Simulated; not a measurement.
This guess for YSF is about to be relaxed.

```xyz
3
Lattice="3.9866 0.0000 0.0000 0.0000 3.9866 0.0000 0.0000 0.0000 4.4174" Properties=species:S:1:pos:R:3 pbc="T T T"
Y     1.9933    1.9933    1.0986
S     0.0000    0.0000    3.4871
F     1.9933    1.9933    3.6642
```

Theory: DFT PBE, scalar-relativistic, plane waves, PAW. Cutoff 420 eV, Gaussian smearing, Γ-centred meshes. Cell and atoms relax first on a coarse mesh, the cell is then made exact in the group found at 0.06 to 0.08 Å, and last on a converged mesh; the steps can't lower the symmetry of their start. No spin polarisation.

A guess keeps its type if space group and coordination stay and the shape of the cell changes little (axis ratios within about 15 %, angles within 6°); the volume may change.

Q: Will the relaxed cell still be of the starting type?

A: It doesn't keep its type. The symmetry goes from P4mm (No. 99) to P4/mmm (No. 123). The volume per atom shrinks by 6.0 %, from 23.4 to 22.0 Å³. The shortest distance goes from 1.85 Å (Y–F) to 2.18 Å (Y–F). Counting neighbours within 15 % of an atom's shortest distance, the start has F 1, S 4, Y 1 and the end F 2, S 4, Y 2. In detail, at the end Y has 2 F at 2.18 Å and 4 S at 2.75 Å; S has 4 Y at 2.75 Å; F is surrounded by 2 Y at 2.18 Å.

```cif
data_structure
_symmetry_space_group_name_H-M 'P4/mmm'
_symmetry_Int_Tables_number 123
_cell_length_a 3.8896
_cell_length_b 3.8896
_cell_length_c 4.3606
_cell_angle_alpha 90.000
_cell_angle_beta 90.000
_cell_angle_gamma 90.000
_cell_volume 65.97
loop_
_atom_site_label
_atom_site_type_symbol
_atom_site_symmetry_multiplicity
_atom_site_Wyckoff_symbol
_atom_site_fract_x
_atom_site_fract_y
_atom_site_fract_z
_atom_site_occupancy
Y1 Y 1 c 0.50000 0.50000 0.00000 1
S1 S 1 a 0.00000 0.00000 0.00000 1
F1 F 1 d 0.50000 0.50000 0.50000 1
```

The last run used an 8×8×6 mesh (in the run's order of axes) for its 3-atom cell and Gaussian smearing of 0.02 eV. A later test with randomly moved atoms came back to the same energy, though modes that don't fit the test's cell weren't probed. Another cell of the same search, in P4/nmm, lies 71 meV/atom lower, so this cell isn't the stable form at this level.

Cost: 3 of the runs behind this (PBE cell relaxation; inputs of 3 to 6 atoms) needed 15 to 38 s of wall time each, on one thread of Arm Neoverse V2. Launch command: `dft run input.yaml --threads 1 --pin off --max-ram 2560MiB --backend cpu --events-out ev --progress --plain --runs-dir out`. The hosts were shared with other jobs. The program was a development build.
